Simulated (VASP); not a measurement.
Input of a VASP 6.6.1 run:

The input INCAR:

```
ALGO = Fast ; EDIFF = 1E-6
ENCUT = 400 ; GGA = PE
ISIF = 2 ; ISMEAR = 0
ISYM = 0 ; IVDW = 13
LASPH = True ; LCHARG = False
LREAL = False ; LWAVE = False
NELM = 60 ; PREC = Accurate
SIGMA = 0.01
```

The input KPOINTS:

```
k-points
0
Gamma
  1 1 1
```

File POSCAR:

```
Br                                      
1.0
   12.4722938544      0.0000000000      0.0000000000
    0.0000000000     12.9722938544      0.0000000000
    0.0000000000      0.0000000000     13.4722938544
  Br            
     2
Selective dynamics
Direct
     0.5078502952000008    0.4603059263999967    0.5731981456000028   F   F   F
     0.4919773384325052    0.5483676664406775    0.4251855135840616   T   T   T
```

Potentials or basis: VASP PAW PBE potentials, release 64 (Br).

Run with:

```sh
$ cat potpaw_PBE.64/Br/POTCAR > POTCAR
$ mpirun -np 4 vasp_gam > vasp.out
```

Q: What does it give for the gap between the frontier levels?

A: 2.21 eV.

Q: What does it give for the dispersion energy per atom?

A: -0.020 eV.

Forces on the atoms (eV/Å):
```
Br  -0.001  0.001 -0.003
Br   0.001 -0.001  0.003
```

As with any semilocal functional, this PBE gap is likely too small.

The PBE+D4 single point behind this (2 atoms in its input) needed 21 s of wall time on 4 MPI ranks of Intel Xeon 6975P-C (Granite Rapids). The host was shared, so the time is rough.
